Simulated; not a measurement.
Computed with DFT PBE, scalar-relativistic, plane waves, PAW. Settings: cutoff 420 eV, Γ-centred meshes spaced at most about 0.3 Å⁻¹, and about 0.25 Å⁻¹ or finer for metals (2π included), Gaussian smearing. No spin polarisation in the final relaxations.

These are static total energies at zero pressure.

Two forms of Ga2BSb3 were relaxed alike.

1.

```xyz
6
Lattice="-2.0703 2.0703 9.0055 2.0703 -2.0703 9.0055 2.0703 2.0703 -9.0055" Properties=species:S:1:pos:R:3 pbc="T T T"
Ga    0.0000    0.0000   15.1310
Ga    0.0000    0.0000    2.8799
B     0.0000    0.0000    9.0055
Sb    2.0703    0.0000    7.7631
Sb    2.0703    0.0000    1.2424
Sb    0.0000    2.0703    4.5027
```

2.

```xyz
6
Lattice="4.1707 0.0000 0.0000 -2.0853 3.6119 0.0000 0.0000 0.0000 10.3338" Properties=species:S:1:pos:R:3 pbc="T T T"
Ga    2.0853    1.2040    3.3241
Ga    0.0000    2.4079    6.9921
B     0.0000    0.0000   10.2911
Sb    2.0853    1.2040    0.6475
Sb    0.0000    2.4079    4.3318
Sb    0.0000    0.0000    7.9985
```

Problem. Which would you expect to be lower, and how large is the difference?

Solution. Cell 1 is lower, by 19 meV/atom. Cell 1 has Ga and B ordered on zinc blende sites, space group I-4m2 (No. 119), 25.7 Å³/atom and no gap on its mesh; cell 2 has Ga and B ordered on zinc blende sites, space group P3m1 (No. 156), 25.9 Å³/atom and no gap. Counting Sb atoms around B and Ga (those within 1.25 times the shortest such distance or 1.15 times the sum of covalent radii; a plus sign parts nearer from farther groups), cell 1 has Ga 4, B 4 and cell 2 has Ga 4, B 1+3. Even the lower one lies +0.14 eV/atom against the reference forms of the elements (uncorrected), so neither is stable at this level. Both come from invented guesses.

Spin–orbit coupling, which can matter for Sb, is left out. The zero gap of I-4m2 may come from the functional, which often closes small gaps, or the cell may be a true semimetal. Cells relaxed within their symmetry can be saddle points.

Cost: of two of the runs behind this (PBE cell relaxation; inputs of 6 atoms), the shorter took 3.5 min of wall time and the longer 6.7 min, on one thread of Intel Xeon Platinum 8259CL (Skylake/Cascade Lake). Launch command: `dft run input.yaml --threads 1 --pin off --max-ram 2560MiB --backend cpu --events-out ev --progress --plain --runs-dir out`. The hosts were shared, so the times are rough. The program was a development build.
